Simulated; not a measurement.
Single sheet of SnSO (a trial structure of the 1H type):

```yaml
crystal:
  lattice:
    - [3.33888, 0.00000, 0.00000]
    - [-1.66944, 2.89156, 0.00000]
    - [0.00000, 0.00000, 32.00000]
  periodic: [true, true, false]
  atoms:
    - { symbol: Sn, position: [0.00000, 0.00000, 0.50631] }
    - { symbol: O, position: [0.33333, 0.66667, 0.54088] }
    - { symbol: S, position: [0.33333, 0.66667, 0.45281] }
```

These are results of an electronic-structure code, DFT PBE+D3(BJ), scalar-relativistic, plane waves, PAW, not measurements. Plane waves to 420 eV, a k mesh through Γ of 15×15×1 on the computed 6-atom cell and Gaussian smearing (0.10 eV); no spin polarisation. The sheet is isolated along c (Coulomb cut-off).

Two copies are stacked at this cell; shifts count in fractions of a and b, turns are about the origin, and heights relax. Binding counts from two free sheets, negative where bound; one atom of each layer keeps its place in the plane.

(1) What binding, spacing and gap does each stacking have?

Results:

(1)
```tsv
stacking	binding (meV/Å²)	centre to centre (Å)	between outer atoms (Å)	gap (mesh and path)
Upper layer shifted by (0, 0)	-14.9	6.04	3.22	none (metal or semimetal)
Upper layer shifted by (0.333, 0.667)	-21.3	5.47	2.65	none (metal or semimetal)
Upper layer shifted by (0.667, 0.333)	-21.1	5.50	2.68	none (metal or semimetal)
Upper layer turned by 180 degrees and shifted by (0, 0)	-21.2	5.50	2.68	none (metal or semimetal)
Upper layer turned by 180 degrees and shifted by (0.333, 0.667)	-21.2	5.50	2.68	none (metal or semimetal)
Upper layer turned by 180 degrees and shifted by (0.667, 0.333)	-14.9	6.04	3.22	none (metal or semimetal)
```

Wall time of the runs, where recorded: PBE+D3(BJ) cell relaxation (3 atoms), 90 s; PBE+D3(BJ) relaxation (6 runs, 6 atoms), 2.1 to 3.5 min each. They ran on one thread (processor not recorded). Each time covers all that its run computed. The program was a development build.
